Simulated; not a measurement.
Input and command of a plane-wave DFT calculation:

```yaml
crystal:
  lattice:
    - [0.0, 4.8990949012, 4.8990949012]
    - [4.8990949012, 0.0, 4.8990949012]
    - [4.8990949012, 4.8990949012, 0.0]
  atoms:
    - { symbol: Ba, position: [0.0, 0.0, 0.0] }
    - { symbol: Sc, position: [0.24318, 0.24318, 0.75682] }
    - { symbol: Sc, position: [0.75682, 0.75682, 0.24318] }
    - { symbol: Sc, position: [0.75682, 0.24318, 0.24318] }
    - { symbol: Sc, position: [0.24318, 0.75682, 0.75682] }
    - { symbol: Sc, position: [0.24318, 0.75682, 0.24318] }
    - { symbol: Sc, position: [0.75682, 0.24318, 0.75682] }
    - { symbol: S, position: [0.5, 0.5, 0.5] }
basis:
  ecutwfc: 420
kpoints:
  mp_grid: { grid: [4, 4, 4] }
hamiltonian:
  xc: pbe
scf:
  occupations: { method: gaussian, width: 0.1 }
  lower_state_search: "off"
output:
  forces: true
  stress: true
  eigenvalues: true
relax:
  adjacent_minimum: "off"
  f_tol: 0.04
  max_steps: 70
  cell: { stress_tol: 0.4 }
```

```bash
dft run input.yaml --threads 1 --pin off --max-ram 2560MiB --backend cpu --events-out ev --progress --plain --runs-dir out
```

Processor: Intel(R) Xeon(R) Platinum 8259CL CPU @ 2.50GHz (Skylake/Cascade Lake), 1 thread, on a host shared with other jobs.

Problem. Estimate time, memory and problem size.

Solution. About 43 s on 1 thread of Intel(R) Xeon(R) Platinum 8259CL CPU @ 2.50GHz (Skylake/Cascade Lake), with other jobs on the host, peak memory 0.63 GiB. It solves 50 bands at 8 k points (the mesh reduced by symmetry) with about 5209 plane waves (on the last cell), in 37 SCF iterations over 5 ionic steps.
